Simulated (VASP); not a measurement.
The system is CrTe2.

```
CELL_PARAMETERS angstrom
0.00000 3.25960 3.25960
3.25960 0.00000 3.25960
3.25960 3.25960 0.00000
ATOMIC_POSITIONS crystal
Cr 0.00000 0.00000 0.00000
Te 0.25000 0.25000 0.25000
Te 0.75000 0.75000 0.75000
```

The cell comes from a database or a generator and needn't be the stable form of this composition.

Base run:

- Program: VASP 6.6.1
- Functional: PBE
- Potentials or basis: VASP PAW PBE potentials, release 64 (Cr_pv, Te)
- Cutoff: 520 eV
- k mesh: 5 × 5 × 5
- Occupations: gaussian, width 0.05 eV
- Spin: collinear spin, ferromagnetic start
- Starting moments: [3.0, 0.0, 0.0] μB
- Hubbard terms: Cr d U = 3 eV

Its results: pressure 13.1 GPa; site moments Cr +3.47; Te -0.28 μB.

Task: The run is repeated on the same cell with these changes: fixed moment from none to 1 μB. What comes out?

Result: Pressure 7.0 GPa; site moments Cr +0.95; Te -0.02 μB.

Caveats: a cell with one magnetic atom can't hold antiferromagnetic order, which such compounds often take; the U is typed as a test and isn't derived for this compound; the moment is held away from its start (some runs); the total moment is fixed, so each spin has its own Fermi level (some runs).

Run times: of two timed runs behind this (PBE+U single point; inputs of 3 atoms), the shorter took 29 s of wall time and the longer 30 s, on one MPI rank of AMD EPYC 9R45 (Zen 5). Launch command: `mpirun -np 1 vasp_std > vasp.out`. The hosts were shared with other jobs.
